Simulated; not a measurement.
An input:

```yaml
crystal:
  lattice:
    - [2.4335205363, 0.0, 0.0]
    - [0.0, 2.4335205363, 0.0]
    - [0.0, 0.0, 2.4335205363]
  atoms:
    - { symbol: Os, position: [0.0, 0.0, 0.0] }
hamiltonian:
  xc: r2scan
  pseudopotentials:
    kind: paw
    paw:
      Os: "pseudopotentials/Os.paw"
basis:
  ecutwfc: 500
  fft_grid_basis: typed
kpoints:
  mp_grid: { grid: [14, 14, 14], shift: [0, 0, 0] }
magnetization:
  spin_polarized: false
scf:
  occupations: { method: fermi_dirac, width: 0.1 }
  lower_state_search: "off"
output:
  stress: true
  write_density: true
  write_potential: true
  elf: true
  volumetric_format: npy
```

Terminal output

```
Engine: dft, x86_64-unknown-linux-gnu
Pseudopotentials: kind: paw
Pseudopotential: Os, paw, valence charge 16, recommended cutoff 500 eV (meta_gga) 
Functional definition: r2SCAN
  parameter k0 = 0.174
  parameter k1 = 0.065
  parameter a1 = 4.9479
  exchange = r2scan_x(k0 = k0, k1 = k1, a1 = a1)
  correlation = r2scan_c
Crystal: 1 atoms, lattice volume = 14.411 Å³
Basis set: ecut = 500 eV, 365 PW (Γ), exchange–correlation on 72×72×72 points (64 copies of the dense FFT grid, shifted against one another)
Bands: 12, of which v1, the nominal top of the filled ones, is band 8 counted from 1 (7 counted from 0)
Symmetry: 48 space group operations
Space group: Pm-3m (ITA 221), of the structure as read, at distance tolerance 2.4e-5 Å
k-points: 120 of 2744
Non-local potential: Os, projectors of the file, l = 0: 3, l = 1: 2, l = 2: 2, l = 3: 1
PAW form: soft (Blöchl's): semilocal exchange-correlation on the pseudo side does not see the compensation charge
PAW frozen core: Os, regenerated for the run's functional (the file was generated under x = pbe(κ = 0.804, μ = 0.2195149727645171), c = pbe(β = 0.06672455060314922))
PAW one-centre angular grid: Os, 590 points (default); XC on 160 Gauss nodes
Initial density: superposition of atomic densities (neutral atoms: chi_scale 0, normalization atom), corrected by the library's trained network
Initial wavefunctions: pseudopotential atomic-orbital guess
Functional: x = r2scan, c = r2scan; τ floored in thin density (d = 2e-4 eV/Å³)
SCF iter   1: F=-11395.751542 eV  HF=-11395.723260 eV  |F-HF|=2.83e-2  |Δ(HF+E_count)|=         —  Δρ=1.23e-2  dr2=1.28e-2  dr2_τ=3.20e-2  ethr=1.77e-3  ⟨swp⟩=5.0  Hψ=8945  notcnv=0
SCF iter   2: F=-11395.753137 eV  HF=-11395.755189 eV  |F-HF|=2.05e-3  |Δ(HF+E_count)|=   3.19e-2  Δρ=7.48e-3  dr2=5.55e-3  dr2_τ=3.58e-4  ethr=8.03e-5  ⟨swp⟩=2.4  Hψ=3601  notcnv=0  defer=5
SCF iter   3: F=-11395.754449 eV  HF=-11395.754729 eV  |F-HF|=2.80e-4  |Δ(HF+E_count)|=   4.61e-4  Δρ=1.67e-3  dr2=4.20e-4  dr2_τ=5.97e-5  ethr=3.47e-5  ⟨swp⟩=2.0  Hψ=2754  notcnv=0  defer=5
SCF iter   4: F=-11395.754600 eV  HF=-11395.754594 eV  |F-HF|=5.83e-6  |Δ(HF+E_count)|=   1.35e-4  Δρ=1.62e-4  dr2=2.43e-6  dr2_τ=8.65e-7  ethr=2.63e-6  ⟨swp⟩=2.1  Hψ=2437  notcnv=0  defer=5
SCF iter   5: F=-11395.754585 eV  HF=-11395.754584 eV  |F-HF|=2.12e-7  |Δ(HF+E_count)|=   9.51e-6  Δρ=5.37e-5  dr2=4.33e-7  dr2_τ=2.80e-8  ethr=1.52e-8  ⟨swp⟩=2.1  Hψ=2150  notcnv=0  defer=5
SCF iter   6: F=-11395.754585 eV  HF=-11395.754585 eV  |F-HF|=6.31e-10  |Δ(HF+E_count)|=   3.82e-7  Δρ=1.03e-5  dr2=1.86e-8  dr2_τ=9.85e-10  ethr=6.25e-10  ⟨swp⟩=9.4  Hψ=9667  notcnv=0
SCF 1 converged in 6 iterations: F = -11395.754585 eV  dr2 = 1.86e-8
SCF converged after 6 iterations
Free energy (F): -11395.754585 eV
Harris-Foulkes:  -11395.754585 eV  (|F-HF|=6.31e-10)
Internal energy: -11395.711169 eV  (E = F + TS)
E sigma→0 (E₀):  -11395.732877 eV
Entropy (-TS):   -0.043415 eV (-43.415 meV/atom)
Fermi energy:    25.139086 eV
--- Per-component energies (eV) ---
  E_band       = -93.440844
  E_kinetic    = 570.040426
  E_local      = -897.233953  (includes V_loc(G=0)·N_el)
  E_nonlocal   = 1.091194
  E_hartree    = 374.247835
  E_xc         = -254.045822
  E_vxc        = -315.825088  (∫ρ·V_xc dr)
  E_paw        = -9040.449373  (= ΣΔE_a)
  E_vpaw       = -218.587687  (= ΣTr[D̂ρ^β])
  E_aug_tail   = -0.000163  (compensation charges beyond the density's cutoff)
  E_vtau       = 18.574148  (kinetic-family band-sum trace: ∫τ·v_τ [+ j·A + Jᵃ·Aᵃ] dr)
  E_ewald      = -2148.976301
  E_core_change = -0.385013  (= ΣΔE_core)
  E_smearing   = -0.043415  (= −TS)
  E_closure    = -0.000000  (closes the sum)
  Σ components = -11395.754585   (vs F -11395.754585, Δ=0.00e0)
--- Stress (GPa, compression-positive) ---
       50.579105       0.000000       0.000000
       -0.000000      50.579105       0.000000
        0.000000      -0.000000      50.579105
  P = ⅓ Tr σ = 50.5791 GPa (505.791 kbar)
--- Band table (eV; the first three rows and the last of 120) ---
  k-point 0: bands = ["-63.4590", "-21.5361", "-21.5361", "-21.5361", "14.1251", "17.5571", "17.5571", "28.1313", "28.1313", "28.1313", "42.1041", "42.1041"]
  k-point 1: bands = ["-63.4518", "-21.6269", "-21.5286", "-21.5286", "14.3284", "17.6055", "17.7853", "27.8343", "27.8343", "28.1528", "41.0681", "42.5141"]
  k-point 2: bands = ["-63.4316", "-21.8767", "-21.5075", "-21.5075", "14.8672", "17.7434", "18.4865", "27.0777", "27.0777", "28.2134", "38.9970", "43.5863"]
  k-point 119: bands = ["-63.0305", "-22.7886", "-22.7886", "-22.7886", "18.3585", "18.3585", "18.3585", "31.4905", "31.4905", "33.4394", "38.5727", "38.5727"]
```

Launched by

```sh
dft run input.yaml --threads 1 --pin off --max-ram 3584MiB --backend cpu --events-out ev --progress --plain --runs-dir out
```

On 1 thread of Intel(R) Xeon(R) Platinum 8259CL CPU @ 2.50GHz (Skylake/Cascade Lake) (shared host) this took about 4.2 s of wall time and 4.2 s of CPU time.
